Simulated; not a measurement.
Free-standing sheet of GaP (a trial structure of the honeycomb type):

```yaml
crystal:
  lattice:
    - [3.88110, 0.00000, 0.00000]
    - [-1.94055, 3.36113, 0.00000]
    - [0.00000, 0.00000, 28.00000]
  periodic: [true, true, false]
  atoms:
    - { symbol: Ga, position: [0.33333, 0.66667, 0.50706] }
    - { symbol: P, position: [0.66667, 0.33333, 0.49294] }
```

All numbers below come from DFT PBE+D3(BJ), scalar-relativistic, plane waves, PAW. Plane waves to 420 eV, a k mesh through Γ of 9×9×1 on the computed 2-atom cell and Gaussian smearing (0.02 eV); no spin polarisation. No periodic images along c.

Without a field its gap is 1.76 eV.

Problem. An external electric field is applied along +c with the atoms held. How do the gap, the energy and the largest force respond?

Solution.
```json
{"field (V/Å)": "-0.20", "gap": "1.76 eV", "ΔE (meV/cell)": "7.2", "largest force (eV/Å)": "0.026"}
{"field (V/Å)": "+0.10", "gap": "1.76 eV", "ΔE (meV/cell)": "-6.9", "largest force (eV/Å)": "0.013"}
{"field (V/Å)": "+0.20", "gap": "1.76 eV", "ΔE (meV/cell)": "-16.0", "largest force (eV/Å)": "0.026"}
{"field (V/Å)": "+0.35", "gap": "1.76 eV", "ΔE (meV/cell)": "-33.7", "largest force (eV/Å)": "0.047"}
```

Wall time of the runs with 2 atoms in the input: PBE+D3(BJ) single point (4 runs), 14 s each on one thread (processor not recorded); PBE+D3(BJ) cell relaxation, 73 s on one thread of Arm Neoverse V1. Each time covers all that its run computed. Some hosts were shared with other jobs. The program was a development build.
